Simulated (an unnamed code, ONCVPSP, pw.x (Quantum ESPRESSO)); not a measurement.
**From atom to crystal: ONCV potential for aluminium (Al)**

- Element: Al
- Generator: ONCVPSP 4.0.1.1 (patched build)
- Type: optimised norm-conserving Vanderbilt (ONCV)
- Functional: LDA (Perdew-Wang 92)
- Relativity: scalar-relativistic
- Frozen core: [Ne]
- Valence charge: 3
- Reference configuration: 3s2 3p0.5 (charge +0.5)
- Partial waves: 3s: rc 1.95 bohr, ncon 4, nbas 7, qcut 2.6 1/bohr, 2 projectors, debl 1 Ha; 3p: rc 2.25 bohr, ncon 5, nbas 10, qcut 3.3 1/bohr, 2 projectors, debl 2 Ha
- Local potential: polynomial inside 1.75 bohr (lpopt 4, dvloc0 0 Ha)
- Core correction: Teter function fitted to the true core (icmod 2), fcfact 0.45

Atomic tests: cutoffs needed: 15 Ha and 29 Ha (the cutoffs (Ha) at which the residual kinetic energy of the hardest occupied pseudo-wave falls to 1 and 0.1 mHa per electron); ghost test: no bound ghost flagged; no localised positive-energy state flagged; largest excitation error: +9.3 meV (all-electron minus pseudo) for 3s1 3p0, out of 4 test configurations.

Crystal test: diamond Al in pw.x 7.5, no spin, 8³ k-points, Fermi–Dirac smearing 0.01 Ry, cutoffs 70/280 Ry. The lattice is a test structure that the element need not adopt, and mesh and smearing are coarse.

pw.x input:

```
&control
  calculation='scf', prefix='x', pseudo_dir='./', outdir='./tmp', tstress=.true., disk_io='none'
/
&system
  ibrav=0, nat=2, ntyp=1, ecutwfc=70, ecutrho=280, nbnd=10,
  occupations='smearing', smearing='fd', degauss=0.01
/
&electrons
  conv_thr=1e-09, mixing_beta=0.4, electron_maxstep=70
/
ATOMIC_SPECIES
Al 1.0 Al.UPF
CELL_PARAMETERS angstrom
  0.00000000 2.97644517 2.97644517
  2.97644517 0.00000000 2.97644517
  2.97644517 2.97644517 0.00000000
ATOMIC_POSITIONS crystal
Al 0.0000 0.0000 0.0000
Al 0.2500 0.2500 0.2500
K_POINTS automatic
8 8 8 0 0 0
```

```bash
pw.x < Al.scf.in > Al.scf.out
```

Problem. How does the run end?

Solution. It converges; the pressure is 0.27 GPa against -0.01 GPa from all-electron LAPW.  The log shows:

```
     charge density cutoff     =     280.0000  Ry
     scf convergence threshold =      1.0E-09
     Exchange-correlation= SLA  PW   NOGX NOGC
     number of k points=    29  Fermi-Dirac smearing, width (Ry)=  0.0100
     iteration #  1     ecut=    70.00 Ry     beta= 0.40
     total energy              =     -11.01733517 Ry
     estimated scf accuracy    <       0.02154949 Ry
     iteration #  2     ecut=    70.00 Ry     beta= 0.40
     total energy              =     -11.01573269 Ry
     estimated scf accuracy    <       0.00590317 Ry
     iteration #  3     ecut=    70.00 Ry     beta= 0.40
     total energy              =     -11.01619754 Ry
     estimated scf accuracy    <       0.00018327 Ry
     iteration #  4     ecut=    70.00 Ry     beta= 0.40
     total energy              =     -11.01620889 Ry
     estimated scf accuracy    <       0.00000053 Ry
     iteration #  5     ecut=    70.00 Ry     beta= 0.40
     total energy              =     -11.01620939 Ry
     estimated scf accuracy    <       0.00000007 Ry
     iteration #  6     ecut=    70.00 Ry     beta= 0.40
     total energy              =     -11.01620938 Ry
     estimated scf accuracy    <       0.00000003 Ry
     iteration #  7     ecut=    70.00 Ry     beta= 0.40
     total energy              =     -11.01620938 Ry
     estimated scf accuracy    <          1.4E-09 Ry
     iteration #  8     ecut=    70.00 Ry     beta= 0.40
     the Fermi energy is     2.8793 ev
!    total energy              =     -11.01620938 Ry
     estimated scf accuracy    <          4.2E-12 Ry
     smearing contrib. (-TS)   =      -0.00668107 Ry
     The total energy is F=E-TS. E is the sum of the following terms:
     one-electron contribution =       3.15340590 Ry
     hartree contribution      =       0.39419490 Ry
     xc contribution           =      -5.93774074 Ry
     ewald contribution        =      -8.61938837 Ry
     convergence has been achieved in   8 iterations
          total   stress  (Ry/bohr**3)                   (kbar)     P=        2.67
     Message from routine punch:
     Nothing written, as per user request (disk_io='none')
```

One of the runs behind this, made with ONCVPSP, needed 3.7 s of wall time on one thread of Arm Neoverse N1. Launch command: `oncvpsp.x < Al.dat > Al.out`. The machine was shared with other jobs, which can slow a run.
